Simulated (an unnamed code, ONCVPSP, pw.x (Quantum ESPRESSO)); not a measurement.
From atom to crystal: ONCV potential for Al

| Item | Value |
| --- | --- |
| Element | aluminium (Al) |
| Generator | ONCVPSP 4.0.1.1 (patched build) |
| Type | optimised norm-conserving Vanderbilt (ONCV) |
| Functional | LDA (Perdew-Wang 92) |
| Relativity | scalar-relativistic |
| Frozen core | [Ne] |
| Valence charge | 3 |
| Reference configuration | 3s1 (charge +2) |
| Partial waves | 3s: rc 1.85 bohr, ncon 3, nbas 6, qcut 3.7 1/bohr, 3 projectors, debl 1.9 Ha; p scattering state at 0.36 Ha: rc 1.65 bohr, ncon 4, nbas 9, qcut 4.1 1/bohr, 1 projector; d scattering state at 0.2 Ha: rc 1.45 bohr, ncon 3, nbas 8, qcut 7 1/bohr, 2 projectors, debl 1.5 Ha |
| Local potential | polynomial inside 1.10 bohr (lpopt 5, dvloc0 0 Ha) |
| Core correction | none |

In the p channel the program set the typed energies aside and used 0.050 Ha.

Crystal test: diamond Al in pw.x 7.5, no spin, 8³ k-points, Fermi–Dirac smearing 0.01 Ry, cutoffs 35/140 Ry. The lattice is a test structure that the element need not adopt, and mesh and smearing are coarse.

pw.x input:

```
&control
  calculation='scf', prefix='x', pseudo_dir='./', outdir='./tmp', tstress=.true., disk_io='low'
/
&system
  ibrav=0, nat=2, ntyp=1, ecutwfc=35, ecutrho=140, nbnd=10,
  occupations='smearing', smearing='fd', degauss=0.01
/
&electrons
  conv_thr=1e-09, mixing_beta=0.4, electron_maxstep=70
/
ATOMIC_SPECIES
Al 1.0 Al.UPF
CELL_PARAMETERS angstrom
  0.00000000 2.97644517 2.97644517
  2.97644517 0.00000000 2.97644517
  2.97644517 2.97644517 0.00000000
ATOMIC_POSITIONS crystal
Al 0.0000 0.0000 0.0000
Al 0.2500 0.2500 0.2500
K_POINTS automatic
8 8 8 0 0 0
```

```bash
pw.x < Al.scf.in > Al.scf.out
```

How does the run end?

It converges; the pressure is -3.60 GPa against -0.01 GPa from all-electron LAPW. This is a poor potential for the solid. The log shows:

```
     kinetic-energy cutoff     =      35.0000  Ry
     charge density cutoff     =     140.0000  Ry
     scf convergence threshold =      1.0E-09
     Exchange-correlation= SLA  PW   NOGX NOGC
     number of k points=    29  Fermi-Dirac smearing, width (Ry)=  0.0100
     iteration #  1     ecut=    35.00 Ry     beta= 0.40
     total energy              =      -8.41204403 Ry
     estimated scf accuracy    <       0.21105209 Ry
     iteration #  2     ecut=    35.00 Ry     beta= 0.40
     total energy              =      -8.39539647 Ry
     estimated scf accuracy    <       0.05557465 Ry
     iteration #  3     ecut=    35.00 Ry     beta= 0.40
     total energy              =      -8.40064934 Ry
     estimated scf accuracy    <       0.00087145 Ry
     iteration #  4     ecut=    35.00 Ry     beta= 0.40
     total energy              =      -8.40068597 Ry
     estimated scf accuracy    <       0.00044874 Ry
     [... 7 iterations left out ...]
     iteration # 12     ecut=    35.00 Ry     beta= 0.40
     total energy              =      -8.40072507 Ry
     estimated scf accuracy    <       0.00000025 Ry
     iteration # 13     ecut=    35.00 Ry     beta= 0.40
     total energy              =      -8.40072499 Ry
     estimated scf accuracy    <       0.00000007 Ry
     iteration # 14     ecut=    35.00 Ry     beta= 0.40
     total energy              =      -8.40072503 Ry
     estimated scf accuracy    <       0.00000077 Ry
     iteration # 15     ecut=    35.00 Ry     beta= 0.40
     the Fermi energy is     2.5480 ev
!    total energy              =      -8.40072507 Ry
     estimated scf accuracy    <          2.2E-10 Ry
     smearing contrib. (-TS)   =      -0.00693875 Ry
     The total energy is F=E-TS. E is the sum of the following terms:
     one-electron contribution =       2.77198732 Ry
     hartree contribution      =       0.42004343 Ry
     xc contribution           =      -2.96642866 Ry
     ewald contribution        =      -8.61938841 Ry
     convergence has been achieved in  15 iterations
          total   stress  (Ry/bohr**3)                   (kbar)     P=      -36.01
```

Run time: one of the runs behind this, made with ONCVPSP, took 4.5 s of wall time on one thread of Arm Neoverse N1. Command: `oncvpsp.x < Al.dat > Al.out`. The host was shared, so the time is rough.
